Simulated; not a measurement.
# LaSi (CrB-type structure)

Method: PBE, scalar-relativistic; no spin polarisation; PAW, 420 eV, 3×3×6 k-mesh, Gaussian smearing of 0.05 eV. The datasets are the program's generated set soft_2.

```cif
data_structure
_symmetry_space_group_name_H-M 'P 1'
_symmetry_Int_Tables_number 1
_cell_length_a 12.1638
_cell_length_b 12.1638
_cell_length_c 3.9881
_cell_angle_alpha 90.000
_cell_angle_beta 90.000
_cell_angle_gamma 135.785
_cell_volume 411.49
loop_
_atom_site_label
_atom_site_type_symbol
_atom_site_fract_x
_atom_site_fract_y
_atom_site_fract_z
_atom_site_occupancy
La1 La 0.42979 0.07021 0.25000 1
La2 La 0.07021 0.42979 0.75000 1
Si1 Si 0.28405 0.21595 0.25000 1
Si2 Si 0.21595 0.28405 0.75000 1
La3 La 0.42979 0.57021 0.25000 1
La4 La 0.07021 0.92979 0.75000 1
Si3 Si 0.28405 0.71595 0.25000 1
Si4 Si 0.21595 0.78405 0.75000 1
La5 La 0.92979 0.07021 0.25000 1
La6 La 0.57021 0.42979 0.75000 1
Si5 Si 0.78405 0.21595 0.25000 1
Si6 Si 0.71595 0.28405 0.75000 1
La7 La 0.92979 0.57021 0.25000 1
La8 La 0.57021 0.92979 0.75000 1
Si7 Si 0.78405 0.71595 0.25000 1
Si8 Si 0.71595 0.78405 0.75000 1
```

This is a trial structure; measured cells of the compound in the Crystallography Open Database are in space group Pnma.

The cell above (space group Cmcm at a tolerance of 0.05 Å) comes from a relaxation within its symmetry on a finer mesh. All atoms were then moved at random (spread 0.15 Å) and the cell was relaxed without symmetry.

What does it relax into?

It returns: the energy ends within 0.1 meV/atom of the undisturbed cell and space group Cmcm is found again (tolerance 0.05 Å). The test covers only distortions that fit this cell.

For elements this heavy, spin–orbit coupling would shift levels and gaps; it isn't included here. The k-mesh is coarse, so small energy differences aren't converged.

Wall time of the runs with 16 atoms in the input, where recorded: PBE single point, 22 s; PBE cell relaxation, 8.5 min. They ran on 2 threads of Arm Neoverse V2. Launch command: `dft run input.yaml --threads 2 --pin off --max-ram 2662MiB --backend cpu --events-out ev --progress --plain --runs-dir out`. The times give a sense of scale, and aren't a controlled comparison. The hosts were shared, and the program was a development build.
